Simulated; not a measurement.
# ZnCd2Te3 (P3m1) at 2 levels of theory

One geometry, relaxed with PBE; plane waves with PAW potentials, scalar-relativistic. No spin polarisation. Gaps are the least over mesh and band path; pressure is positive in compression.

```yaml
crystal:
  lattice:
    - [4.57135, 0.00000, 0.00000]
    - [-2.28567, 3.95890, 0.00000]
    - [0.00000, 0.00000, 11.25749]
  atoms:
    - { symbol: Zn, position: [0.33333, 0.66667, 0.66750] }
    - { symbol: Cd, position: [0.00000, 0.00000, 0.99211] }
    - { symbol: Cd, position: [0.66667, 0.33333, 0.33790] }
    - { symbol: Te, position: [0.66667, 0.33333, 0.08462] }
    - { symbol: Te, position: [0.33333, 0.66667, 0.42969] }
    - { symbol: Te, position: [0.00000, 0.00000, 0.73818] }
```

```csv
level,cutoff (eV),k mesh,gap (eV),pressure (GPa)
PBE,420,12×12×4,0.58,0.0
```

Problem. What comes out on the same cell with r2SCAN?

Solution.
```
 level  cutoff (eV)   k mesh  gap (eV)  pressure (GPa)
r2SCAN          500  12×12×4      1.08            -1.2
```

Spin-orbit coupling matters for the bands of heavy elements and is left out.

The cell was found from a structure generator's guess, not taken from experiment.

Wall times with 6 atoms in the input, where recorded: PBE cell relaxation, 5.1 min; PBE single point, 8.4 min; r2SCAN single point, 14 min. They ran on one thread of Arm Neoverse V2. Each time covers all that its run computed. The hosts were shared, so the times are rough. The program was a development build.
